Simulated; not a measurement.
System: NaMoS$_{2}$, 4 atoms in the cell.

```
Mo Na S
1.0
     2.01501   -1.09890    6.42278
     0.06852    2.17191    6.39788
    -1.84502   -1.07988    6.37534
Mo Na S
1 1 2
Direct
  0.33625 0.38670 0.74629
  0.79175 0.88615 0.26167
  0.59709 0.66047 0.01337
  0.04634 0.14890 0.46168
```

Theory: PBE+U, plane waves, PAW datasets (generated hard set) (development build).

Cutoff 700 eV; k-mesh 3×3×3 Γ-centred; Fermi–Dirac smearing of 0.15 eV; starting moments Mo1 3 μB; U(eff) = 3 eV on Mo d (Dudarev, default projectors).

(1) How large is the gap on this mesh, is it direct, and where do the band edges lie (fractions of the reciprocal vectors of this cell)?

(2) List the levels near the gap for spin up at (0.000, 0.000, 0.000), (0.000, 0.333, -0.333), (0.333, 0.000, 0.333), (0.333, 0.333, 0.000), (0.333, 0.333, 0.333), (0.333, -0.333, -0.333), in eV from the top of the valence band (v1 is the highest filled band, c1 the lowest empty one).

(3) List the levels near the gap for spin down at (0.000, 0.000, 0.000), (0.000, 0.333, -0.333), (0.333, 0.000, 0.333), (0.333, 0.333, 0.000), (0.333, 0.333, 0.333), (0.333, -0.333, -0.333), in eV from the top of the valence band (v1 is the highest filled band, c1 the lowest empty one).

Results:

(1) 2.32 eV, a spin-flip gap from the top filled level (spin up) at (0.333, 0.333, 0.333) to the lowest empty one (spin down) at (0.333, -0.333, -0.333); the smallest direct gap within one spin channel is 2.67 eV.

(2) 
| k | v4 | v3 | v2 | v1 | c1 | c2 | c3 |
| --- | --- | --- | --- | --- | --- | --- | --- |
| (0.000, 0.000, 0.000) | -0.62 | -0.46 | -0.35 | -0.22 | 3.63 | 3.75 | 4.01 |
| (0.000, 0.333, -0.333) | -1.97 | -1.83 | -0.26 | -0.15 | 2.84 | 3.34 | 6.32 |
| (0.333, 0.000, 0.333) | -1.20 | -0.73 | -0.49 | -0.26 | 3.31 | 3.76 | 4.64 |
| (0.333, 0.333, 0.000) | -1.47 | -0.72 | -0.40 | -0.27 | 3.29 | 3.51 | 4.67 |
| (0.333, 0.333, 0.333) | -1.57 | -0.51 | -0.36 | 0.00 | 3.79 | 4.03 | 4.73 |
| (0.333, -0.333, -0.333) | -1.49 | -0.75 | -0.45 | -0.09 | 2.58 | 3.68 | 5.40 |

(3) 
```json
{"k": "(0.000, 0.000, 0.000)", "v4": "-2.99", "v3": "-0.60", "v2": "-0.51", "v1": "-0.33", "c1": "2.51", "c2": "2.68", "c3": "3.54"}
{"k": "(0.000, 0.333, -0.333)", "v4": "-3.30", "v3": "-2.11", "v2": "-1.78", "v1": "-1.69", "c1": "2.86", "c2": "3.50", "c3": "3.74"}
{"k": "(0.333, 0.000, 0.333)", "v4": "-2.82", "v3": "-2.33", "v2": "-1.54", "v1": "-0.79", "c1": "2.50", "c2": "3.56", "c3": "3.75"}
{"k": "(0.333, 0.333, 0.000)", "v4": "-2.60", "v3": "-2.32", "v2": "-1.46", "v1": "-0.84", "c1": "2.42", "c2": "3.52", "c3": "3.69"}
{"k": "(0.333, 0.333, 0.333)", "v4": "-2.97", "v3": "-1.45", "v2": "-0.57", "v1": "-0.41", "c1": "2.51", "c2": "2.68", "c3": "3.57"}
{"k": "(0.333, -0.333, -0.333)", "v4": "-2.64", "v3": "-2.13", "v2": "-1.43", "v1": "-0.85", "c1": "2.32", "c2": "3.41", "c3": "3.63"}
```

A gap read on the mesh is an upper bound of this method's gap, since the mesh can miss a band edge. The cell is a model and need not be the structure known for this compound. The k-mesh is modest, so these values aren't fully converged in k. Spin–orbit coupling is left out; with heavy elements it can shift the gap and split levels by tenths of an eV. With open shells the self-consistent state may not be the lowest one. Semilocal functionals give gaps that mostly lie well below measured ones.
